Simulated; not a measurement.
**What HfO2 (Fm-3m) distorts into**

Aim: this structure of HfO2 (Fm-3m) is to be tested for unstable modes, and one is followed downhill.

Calculated with an electronic-structure code; DFT PBEsol, scalar-relativistic, plane waves, PAW.

## (1) The structure

It takes space group Fm-3m (No. 225, cubic). Conventional cell: a = 5.044 Å, b = 5.044 Å, c = 5.044 Å, α = 90.00°, β = 90.00°, γ = 90.00°. Nearest to Hf lie 8 O at 2.18 Å. Nearest to O lie 4 Hf at 2.18 Å. Farther neighbours and most contacts between anions are not listed.

## (2) Phonons on a q mesh

The cell comes from relaxations at this level that are not shown. Stability and thermal properties need the whole zone. Linear response on a 4×4×4 q mesh gives force constants as far as a supercell of that size would, and the tensors from the zone-centre run are typed in so that the long-range dipole term is interpolated apart.

input.yaml

```yaml
crystal:
  lattice:
    - [0.0, 2.5218796294, 2.5218796294]
    - [2.5218796294, 0.0, 2.5218796294]
    - [2.5218796294, 2.5218796294, 0.0]
  atoms:
    - { symbol: Hf, position: [0.0, 0.0, 0.0] }
    - { symbol: O, position: [0.25, 0.25, 0.25] }
    - { symbol: O, position: [0.75, 0.75, 0.75] }
kpoints:
  mp_grid: { grid: [8, 8, 8] }
hamiltonian:
  xc: pbesol
scf:
  occupations: { method: fixed }
output:
  eigenvalues: true
phonons:
  method: dfpt
  qmesh: [4, 4, 4]
  temperatures: { t_max: 1000, t_step: 50 }
  qpath:
    path:
      - [[0.0, 0.0, 0.0], [0.5, 0.0, 0.5], [0.625, 0.25, 0.625]]
      - [[0.375, 0.375, 0.75], [0.0, 0.0, 0.0], [0.5, 0.5, 0.5], [0.5, 0.25, 0.75], [0.5, 0.0, 0.5]]
    npoints: 10
  non_analytic_term:
    high_frequency_dielectric_tensor: [[5.3783, 0.0, 0.0], [0.0, 5.3783, 0.0], [0.0, 0.0, 5.3783]]
    born_effective_charges:
      - { species: Hf, tensor: [[5.5615, 0.0, 0.0], [0.0, 5.5615, 0.0], [0.0, 0.0, 5.5615]] }
      - { species: O, tensor: [[-2.7808, 0.0, 0.0], [0.0, -2.7808, 0.0], [0.0, 0.0, -2.7808]] }
      - { species: O, tensor: [[-2.7808, 0.0, 0.0], [0.0, -2.7808, 0.0], [0.0, 0.0, -2.7808]] }
    source: "zone-centre run at this cell"
```

On the command line:

```console
$ dft run input.yaml --threads 4 --pin off --max-ram 7168MiB --backend cpu --events-out ev --progress --plain --runs-dir out
```

Numbers of over 12 decimals in the logs are rounded to 6 here.

What it wrote:

```text
Warning: phonons: the dynamical matrix that this run interpolates holds no multipole term above the dipole-dipole one, and a site of this crystal is no centre of inversion, so its interpolated transverse optical and acoustic branches and sound speeds can stay off near Gamma, and the density of states and the thermodynamics with them. What a run solves at a wave vector of phonons.qpoints, Gamma apart, where the deck admits one, is free of this, and under fd what a larger phonons.supercell samples
Engine: dft, aarch64-unknown-linux-gnu
Pseudopotentials: kind: paw
Pseudopotential: Hf, paw, valence charge 26, recommended cutoff 420 eV (normal), Hf.paw
Pseudopotential: O, paw, valence charge 6, recommended cutoff 420 eV (normal), O.paw
Functional definition: PBEsol
  exchange = pbesol_x
  correlation = pbesol_c
Crystal: 3 atoms, lattice volume = 32.078 Å³
Basis set: ecut = 420 eV, 609 PW (Γ), exchange–correlation on 48×48×48 points (8 copies of the dense FFT grid, shifted against one another)
Bands: 23, of which v1, the nominal top of the filled ones, is band 19 counted from 1 (18 counted from 0)
Symmetry: 48 space group operations
k-points: 29 of 512
Non-local potential: Hf, projectors of the file, l = 0: 3, l = 1: 2, l = 2: 2, l = 3: 3
Non-local potential: O, projectors of the file, l = 0: 2, l = 1: 2, l = 2: 1
PAW form: soft (Blöchl's): semilocal exchange-correlation on the pseudo side does not see the compensation charge
PAW frozen core: Hf, regenerated for the run's functional, and the local potential with it (the file was generated under x = pbe(κ = 0.804, μ = 0.219515), c = pbe(β = 0.066725))
PAW frozen core: O, regenerated for the run's functional, and the local potential with it (the file was generated under x = pbe(κ = 0.804, μ = 0.219515), c = pbe(β = 0.066725))
PAW one-centre angular grid: Hf, 590 points (default); XC on 64 Gauss nodes
PAW one-centre angular grid: O, 110 points (default); XC on 64 Gauss nodes
Initial density: superposition of atomic densities (neutral atoms: chi_scale 0, normalization atom), corrected by the library's trained network
Initial wavefunctions: pseudopotential atomic-orbital guess
Functional: x = pbesol(κ = 0.804, μ = 0.123457), c = pbesol(β = 0.046)
SCF iter   1: F=—  HF=-16725.091933 eV  |F-HF|=—  |Δ(HF+E_count)|=         —  Δρ=1.70e-2  dr2=7.29e-2  ethr=1.77e-3  ⟨swp⟩=4.0  Hψ=2191  notcnv=0  defer=56
preconditioner: auto → none  [insulator: Δε(μ)=3.492 eV  Ē_g=18.200 eV  n_scr=14 (ndim 8)  ℏωp=39.3 eV  f_vac=0.061  ε∞_Penn≈5.7]
SCF iter   2: F=—  HF=-16725.080613 eV  |F-HF|=—  |Δ(HF+E_count)|=   1.13e-2  Δρ=1.02e-2  dr2=2.73e-2  ethr=1.92e-4  ⟨swp⟩=2.0  Hψ=1389  notcnv=0  defer=58
SCF iter   3: F=—  HF=-16725.073147 eV  |F-HF|=—  |Δ(HF+E_count)|=   7.47e-3  Δρ=1.34e-3  dr2=2.36e-4  ethr=7.19e-5  ⟨swp⟩=2.0  Hψ=1124  notcnv=0  defer=58
SCF iter   4: F=—  HF=-16725.073241 eV  |F-HF|=—  |Δ(HF+E_count)|=   9.39e-5  Δρ=5.36e-4  dr2=2.79e-5  ethr=6.21e-7  ⟨swp⟩=2.6  Hψ=1210  notcnv=0  defer=57
SCF iter   5: F=—  HF=-16725.073270 eV  |F-HF|=—  |Δ(HF+E_count)|=   2.87e-5  Δρ=1.21e-4  dr2=1.42e-6  ethr=7.33e-8  ⟨swp⟩=2.6  Hψ=1245  notcnv=0
SCF iter   6: F=—  HF=-16725.073272 eV  |F-HF|=—  |Δ(HF+E_count)|=   2.16e-6  Δρ=7.38e-6  dr2=7.93e-9  ethr=3.74e-9  ⟨swp⟩=2.3  Hψ=1093  notcnv=0
SCF iter   7: F=—  HF=-16725.073272 eV  |F-HF|=—  |Δ(HF+E_count)|=   6.18e-9  Δρ=6.56e-7  dr2=7.31e-11  ethr=2.09e-11  ⟨swp⟩=2.0  Hψ=1185  notcnv=0
SCF iter   8: F=-16725.073272 eV  HF=-16725.073272 eV  |F-HF|=3.64e-12  |Δ(HF+E_count)|=  1.53e-10  Δρ=8.58e-8  dr2=1.30e-12  ethr=1.00e-12  ⟨swp⟩=7.2  Hψ=3722  notcnv=0
SCF 1 converged in 8 iterations: F = -16725.073272 eV  dr2 = 1.30e-12
  greatest PAW one-centre occupation: 0.999 electrons in one spin orbital (limit 2), on the Hf atom at site 0 (counted from 0), in its partial waves of l = 3
NSCF: frozen V_eff on 29 k-points
NSCF: frozen V_eff on 59 k-points
DFPT response loops at q = (0, 0, 0) (fractional): preconditioner auto → none (the input reference at scf.mixing.eps_inf says where Resta's filter doesn't serve); β = 0.50; Broyden in place of MSR1
NSCF: frozen V_eff on 576 k-points
DFPT response loops at q = (0, 0, 0.25) (fractional): mixed as the last ones told, above
NSCF: frozen V_eff on 300 k-points
DFPT response loops at q = (0, 0, -0.5) (fractional): preconditioner auto → Resta (q_TF=auto, 2.806 Å⁻¹)  ε∞=4.0 (no band partly filled); β = 1.00, the filter's whole step (`scf.mixing.beta` (0.50) is not read by the response loops at its default; to damp them type it under 1.00, their step now; it binds the ground state too); Broyden in place of MSR1
NSCF: frozen V_eff on 328 k-points
DFPT response loops at q = (0, 0.25, 0.25) (fractional): preconditioner auto → none (the input reference at scf.mixing.eps_inf says where Resta's filter doesn't serve); β = 0.50; Broyden in place of MSR1
NSCF: frozen V_eff on 1024 k-points
DFPT response loops at q = (0, 0.25, -0.5) (fractional): preconditioner auto → Resta (q_TF=auto, 2.806 Å⁻¹)  ε∞=4.0 (no band partly filled); β = 1.00, the filter's whole step (`scf.mixing.beta` (0.50) is not read by the response loops at its default; to damp them type it under 1.00, their step now; it binds the ground state too); Broyden in place of MSR1
NSCF: frozen V_eff on 576 k-points
DFPT response loops at q = (0, 0.25, -0.25) (fractional): preconditioner auto → none (the input reference at scf.mixing.eps_inf says where Resta's filter doesn't serve); β = 0.50; Broyden in place of MSR1
NSCF: frozen V_eff on 190 k-points
DFPT response loops at q = (0, -0.5, -0.5) (fractional): preconditioner auto → Resta (q_TF=auto, 2.806 Å⁻¹)  ε∞=4.0 (no band partly filled); β = 1.00, the filter's whole step (`scf.mixing.beta` (0.50) is not read by the response loops at its default; to damp them type it under 1.00, their step now; it binds the ground state too); Broyden in place of MSR1
NSCF: frozen V_eff on 328 k-points
DFPT response loops at q = (0.25, -0.5, -0.25) (fractional): preconditioner auto → none (the input reference at scf.mixing.eps_inf says where Resta's filter doesn't serve); β = 0.50; Broyden in place of MSR1
SCF converged after 8 iterations
Free energy (F): -16725.073272 eV
Harris-Foulkes:  -16725.073272 eV  (|F-HF|=3.64e-12)
Internal energy: -16725.073272 eV  (E = F + TS)
E sigma→0 (E₀):  -16725.073272 eV
Fermi energy:    16.227224 eV
--- Per-component energies (eV) ---
  E_band       = 61.701174
  E_kinetic    = 771.867800
  E_local      = -5694.258633  (includes V_loc(G=0)·N_el)
  E_nonlocal   = -1140.844326
  E_hartree    = 2613.398534
  E_xc         = -443.743998
  E_vxc        = -453.549919  (∫ρ·V_xc dr)
  E_paw        = -7111.019998  (= ΣΔE_a)
  E_vpaw       = 1351.684152  (= ΣTr[D̂ρ^β])
  E_aug_tail   = 0.004965  (compensation charges beyond the density's cutoff)
  E_ewald      = -5721.799284
  E_core_change = 1.321667  (= ΣΔE_core)
  E_smearing   = -0.000000  (= −TS)
  E_closure    = 0.000000  (closes the sum)
  Σ components = -16725.073272   (vs F -16725.073272, Δ=0.00e0)
--- Band table (eV; the first three rows and the last of 29) ---
  k-point 0: bands = [... 15 lower, 10.6740, 15.5938, 15.5938, 15.5938, 20.0339, 20.0339, 21.9392, 26.8378]
  k-point 1: bands = [... 15 lower, 11.1271, 15.1218, 15.2915, 15.2915, 20.3410, 20.3410, 22.5538, 26.0915]
  k-point 2: bands = [... 15 lower, 12.1560, 14.1869, 14.7523, 14.7523, 20.7952, 20.7952, 23.1946, 25.5252]
  k-point 28: bands = [... 15 lower, 13.5694, 13.5694, 14.7384, 16.0126, 20.9981, 21.3643, 23.3916, 23.3916]
--- Phonons (Γ-DFPT): 2 representative perturbations + reference (Σ response iterations 7) ---
  ASR residual: 1.651e-5 → 0.000e0 eV/Å²; symmetrization residual: 2.239e-6 eV/Å²
  ASR residual per site (eV/Å²): 6.96e-9 1.65e-5 1.65e-5
  Γ frequencies (cm⁻¹): 0.00 0.00 0.00 236.00 236.00 236.00 579.97 579.97 579.97
--- Phonons (arbitrary-q DFPT): 8 irreducible q on the 4×4×4 mesh ---
  q = [0.0000, 0.0000, 0.0000] (star 1, of the zone-centre solve; hermiticity 3.97e-7, symmetrization 6.72e-13): -0.00 -0.00 0.00 236.00 236.00 236.00 579.97 579.97 579.97
  q = [0.0000, 0.0000, 0.2500] (star 8, 2 solved perturbations on 288 of 512 k-point pairs; hermiticity 4.74e-8, symmetrization 6.17e-9): 77.01 77.01 146.55 320.01 320.01 537.30 555.28 555.28 605.56
  q = [0.0000, 0.0000, -0.5000] (star 4, 2 solved perturbations on 150 of 512 k-point pairs; hermiticity 4.98e-6, symmetrization 4.88e-6): 88.23 88.23 192.81 402.83 402.83 499.66 515.57 515.57 588.64
  q = [0.0000, 0.2500, 0.2500] (star 6, 4 solved perturbations in 528 linear systems a pass and spin channel, the states on 164 of 512 k-point pairs; hermiticity 5.69e-8, symmetrization 4.46e-8): 75.53 75.53 197.27 251.46 251.46 432.53 574.52 574.52 653.66
  q = [0.0000, 0.2500, -0.5000] (star 24, 4 solved perturbations in 1600 linear systems a pass and spin channel, the states on 512 of 512 k-point pairs; hermiticity 4.03e-8, symmetrization 1.75e-8): 91.90 124.39 190.61 264.89 343.83 350.73 542.81 567.82 654.97
  q = [0.0000, 0.2500, -0.2500] (star 12, 4 solved perturbations in 904 linear systems a pass and spin channel, the states on 288 of 512 k-point pairs; hermiticity 7.30e-6, symmetrization 3.65e-6): 89.22 118.38 190.36 220.20 424.45 455.21 477.73 583.43 629.74
  q = [0.0000, -0.5000, -0.5000] (star 3, 4 solved perturbations in 308 linear systems a pass and spin channel, the states on 95 of 512 k-point pairs; hermiticity 1.56e-7, symmetrization 8.56e-8): -221.02 96.54 96.54 254.56 307.63 307.63 560.30 560.30 690.90
  q = [0.2500, -0.5000, -0.2500] (star 6, 4 solved perturbations in 502 linear systems a pass and spin channel, the states on 164 of 512 k-point pairs; hermiticity 6.62e-6, symmetrization 3.17e-6): -33.43 100.05 185.85 185.85 238.44 463.87 463.87 601.72 663.93
  sum rule: each row above includes the acoustic sum rule's correction from the zone centre's row sums; it moved no ω² by more than (0.53 cm⁻¹)²
  mesh force constants: q→R imaginary residual 5.83e-18; ASR residual 1.651e-5 → 0.000e0 eV/Å²; symmetrization residual 1.954e-14 eV/Å²
  interpolated dispersion: 63 rows × 9 modes
  density of states and harmonic sums: on the 24×24×24 q-mesh, interpolated from the force constants of a 4×4×4 supercell (with the dipole–dipole term of supplied tensors)
  largest difference from the sums on the solved wave vectors: F 2.15e-2 eV, S 2.86e-5 and C_V 7.74e-6 eV/K
  zero-point energy: 0.193277 eV/cell   skipped modes (ω ≤ 0): 54, of them read as no rigid motion or as one in doubt: 51 (1.057e-1 modes/cell left out, lowest -221.02 cm⁻¹)   left out of the sums: 1.18e-2 of the cell's modes: C_V's classical limit lies that fraction below 3 k_B per atom; for a crystal, a wire or a layer, F and S can be off by more, and a phonons.interpolated_qmesh denser along its periods is the remedy for the sampling
```

The job ended after 1.9 min (4 threads of Arm Neoverse V1, shared host; peak memory 1.3 GiB).

Reading the cycles: dr2 is the Hartree energy of the density residual (eV), the measure of convergence; HF is the Harris–Foulkes estimate of the energy, which meets the free energy F at convergence.

Numbers from this step:

* gap on the k-mesh: 3.688 eV
* volume per atom: 10.69 Å³
* sum-rule residual before enforcement: 1.65e-5 eV/Å²
* lowest frequency on the path: -221.0 cm⁻¹
* point group: m-3m
* highest frequency on the path or at a solved wavevector: 690.9 cm⁻¹
* highest optical mode at the zone centre (no LO-TO term): 580.0 cm⁻¹
* lowest optical zone-centre mode: 236 cm⁻¹
* lowest mode on the q mesh (acoustic modes at Γ apart): -221.0 cm⁻¹

Frequencies (cm⁻¹) solved at each irreducible wavevector; negative means imaginary. Frequencies by wavevector, by row:

| q in reciprocal lattice units | star | mode 1 | mode 2 | mode 3 | mode 4 | mode 5 | mode 6 | mode 7 | mode 8 | mode 9 |
| --- | --- | --- | --- | --- | --- | --- | --- | --- | --- | --- |
| 0 0 0 | 1 | 0 | 0 | 0 | 236 | 236 | 236 | 580 | 580 | 580 |
| 0 0 0.25 | 8 | 77 | 77 | 146.6 | 320 | 320 | 537.3 | 555.3 | 555.3 | 605.6 |
| 0 0 -0.5 | 4 | 88.2 | 88.2 | 192.8 | 402.8 | 402.8 | 499.7 | 515.6 | 515.6 | 588.6 |
| 0 0.25 0.25 | 6 | 75.5 | 75.5 | 197.3 | 251.5 | 251.5 | 432.5 | 574.5 | 574.5 | 653.7 |
| 0 0.25 -0.5 | 24 | 91.9 | 124.4 | 190.6 | 264.9 | 343.8 | 350.7 | 542.8 | 567.8 | 655 |
| 0 0.25 -0.25 | 12 | 89.2 | 118.4 | 190.4 | 220.2 | 424.4 | 455.2 | 477.7 | 583.4 | 629.7 |
| 0 -0.5 -0.5 | 3 | -221 | 96.5 | 96.5 | 254.6 | 307.6 | 307.6 | 560.3 | 560.3 | 690.9 |
| 0.25 -0.5 -0.25 | 6 | -33.4 | 100 | 185.8 | 185.8 | 238.4 | 463.9 | 463.9 | 601.7 | 663.9 |

Interpolated from a 4×4×4 q mesh, with the LO-TO term (at Γ the limit along the path; where Γ stands inside the path, tables give the limit on arrival). The phonon branches at the labelled points (cm⁻¹):

| point | branch 1 | branch 2 | branch 3 | branch 4 | branch 5 | branch 6 | branch 7 | branch 8 | branch 9 |
| --- | --- | --- | --- | --- | --- | --- | --- | --- | --- |
| Γ | 0 | 0 | 0 | 236 | 236 | 580 | 580 | 580 | 617 |
| halfway | 76 | 76 | 197 | 252 | 252 | 432 | 574 | 574 | 654 |
| X | -221 | 96 | 96 | 255 | 308 | 308 | 560 | 560 | 691 |
| halfway | -193 | 95 | 115 | 241 | 314 | 326 | 554 | 564 | 686 |
| U | -89 | 92 | 151 | 213 | 329 | 370 | 535 | 571 | 671 |
| jump to K | -89 | 92 | 151 | 213 | 329 | 370 | 535 | 571 | 671 |
| halfway | 87 | 87 | 174 | 241 | 393 | 488 | 521 | 585 | 615 |
| Γ | 0 | 0 | 0 | 236 | 236 | 580 | 580 | 580 | 617 |
| halfway | 77 | 77 | 146 | 320 | 320 | 537 | 555 | 555 | 606 |
| L | 88 | 88 | 193 | 403 | 403 | 500 | 516 | 516 | 589 |
| halfway | 91 | 144 | 172 | 298 | 322 | 445 | 495 | 581 | 638 |
| W | -33 | 100 | 186 | 186 | 238 | 464 | 464 | 602 | 664 |
| halfway | -167 | 98 | 128 | 232 | 282 | 368 | 534 | 579 | 680 |
| X | -221 | 96 | 96 | 255 | 308 | 308 | 560 | 560 | 691 |

The phonon branches as a text plot (rows in cm⁻¹):

```
    672 |      *************                            *********
    634 |******             ****  *******            ***
    596 |****               ************************* ********
    558 | ** ***************     *****   *****     ***        ***
    520 |   *             **    **          **********      **
    482 |    **             *****               ***   ******
    444 |      *            *  *                   ******  *
    406 |                  * ** *               *****       **
    368 |       *        ** *    *            **   ***        *
    330 |              *****                **       **        *
    292 |        ******           **      **          **      ***
    254 |***************        **********              *********
    216 |      **       ********                        *   **
    178 |    **            ******            ***************
    140 |   *           *** ***  ***       **        ****   **
    102 |  *    *****************   *     *   *******************
     64 | * ****  **             ****    *****           *
     26 | **                        **  **
    -12 |*                            **
    -50 |                                                 **
    -88 |                 *
   -126 |                *                                  **
   -164 |               *
   -202 |           ****                                      ***
         Γ           X  U|K            Γ         L        W     X
```

Symmetry leaves 8 wavevectors to solve. The lowest mode among them, the acoustic zeros apart, lies at q = (0, -0.5, -0.5) and is imaginary, 221.0i cm⁻¹, so the energy falls along it.

(Continued in part 2 of 2.)

[Logs are printed without paths, hosts, clocks, repeated set-up lines and the standing remarks that a program may print on its own settings, such as how far it seeks lower states.]

[Hosts, paths, dates, database ids (printed as entryN), source tags and the programs' standing remarks are cut or masked in the printed files.]
